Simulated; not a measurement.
## A decomposition energy, worked out: BiSb2

Method: DFT PBE+D3(BJ), scalar-relativistic, plane waves, PAW. Settings: cutoff 420 eV, Γ-centred meshes spaced at most about 0.3 Å⁻¹, and about 0.25 Å⁻¹ or finer for metals (2π included), Gaussian smearing. No spin polarisation.

Formation energies are uncorrected and refer to the elements' standard structures at the same level.

Temperature and zero-point effects are left out. Spin–orbit coupling, which can matter for Bi and Sb, is left out.

A trial structure of BiSb2 (reached from: close-packed anion layers stacked AB, repeated with a shift to C; relaxed: space group R-3m (No. 166), a = 4.130 Å, c = 18.422 Å) has a formation energy of 0.126 eV/atom. At its composition the lowest mixture among the elements and 2 reference phases computed alike (others may be missing) consists of these:

| phase | source | ΔE_f (eV/atom) |
| --- | --- | --- |
| Sb (solid) | element | 0.000 |
| BiSb (R3m) | Materials Project | -0.004 |

Question: Write the balanced decomposition and find its energy per atom, per formula unit and per mole of formula units.

Answer: Balancing Bi and Sb gives BiSb2 → Sb + BiSb. The left side holds 3 atoms, and the products take 1/3 (Sb) and 2/3 (BiSb) of them. The mixture therefore lies at 1/3 × (0.000) + 2/3 × (-0.004) = -0.003 eV/atom. The reaction energy is -0.003 − (0.126) = -0.129 eV/atom. Times 3 atoms that is -0.387 eV per BiSb2, and times 96.485 it is -37 kJ per mole of BiSb2. Decomposition is downhill, so the trial structure is unstable against this mixture.
